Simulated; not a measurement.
All numbers below come from DFT PBE, scalar-relativistic, plane waves, PAW. Settings: cutoff 420 eV, Γ-centred meshes spaced at most about 0.3 Å⁻¹, and about 0.25 Å⁻¹ or finer for metals (2π included), Gaussian smearing. No spin polarisation.

All energies are static (0 K, no zero-point motion).

Two relaxed structures of Si4Ge2Ru:

A. Space group Cmcm (No. 63), orthorhombic, a = 7.825 Å, b = 5.684 Å, c = 9.939 Å. Si on its first site is surrounded by 4 Si at 2.41–2.60 Å, 1 Ru at 2.43 Å, 2 Ge at 2.79 Å, 2 Si at 3.05 Å, 2 Ge at 3.20 Å and 2 Ge at 3.56 Å; around Si on its second site lie 2 Si at 2.50 Å, 2 Ru at 2.55–2.56 Å, 4 Ge at 2.91–3.00 Å and 5 Si at 2.95–3.05 Å; Ge has 1 Ge at 2.78 Å, 6 Si at 2.79–3.00 Å, 2 Ru at 2.91 Å, 2 Ge at 3.06 Å, 2 Si at 3.20 Å and 2 Si at 3.56 Å; around Ru lie 6 Si at 2.43–2.56 Å and 4 Ge at 2.91 Å.

B. Space group Cmcm (No. 63), orthorhombic, a = 7.986 Å, b = 7.940 Å, c = 7.237 Å. Si on a site of symmetry m has 1 Ru at 2.43 Å, 2 Si at 2.52 Å, 2 Ge at 2.68 Å, 2 Ge at 2.95 Å and 2 Si at 3.06 Å; around Si on a site of symmetry 2 lie 2 Ru at 2.50 Å, 3 Si at 2.52–2.58 Å, 4 Ge at 2.99–3.00 Å and 2 Si at 3.06 Å; Ge has 1 Ru at 2.53 Å, 1 Ge at 2.58 Å, 2 Si at 2.68 Å, 6 Si at 2.95–3.00 Å and 1 Ge at 3.23 Å; Ru has 6 Si at 2.43–2.50 Å and 2 Ge at 2.53 Å.

Question: Which is lower in energy, and by how much?

Answer: B is lower, by 85 meV/atom. A has space group Cmcm (No. 63), 15.8 Å³/atom and no gap on its mesh; B has space group Cmcm (No. 63), 16.4 Å³/atom and no gap. Counting Ge or Si atoms around Ru (for each partner element, those within 1.25 times its shortest distance or 1.15 times the sum of covalent radii, where it is the nearest in units of that sum or under 1.3), A has Ru 10 and B has Ru 8. A holds Si–Si chains (shortest 2.41 Å); B holds Si–Si chains (shortest 2.52 Å) and Ge–Ge pairs (shortest 2.58 Å). The lower one is the more open, so pressure narrows the difference. Even the lower one lies +0.05 eV/atom against the reference forms of the elements (uncorrected), so neither is stable at this level. Both come from invented guesses.

Cells relaxed within their symmetry can be saddle points.
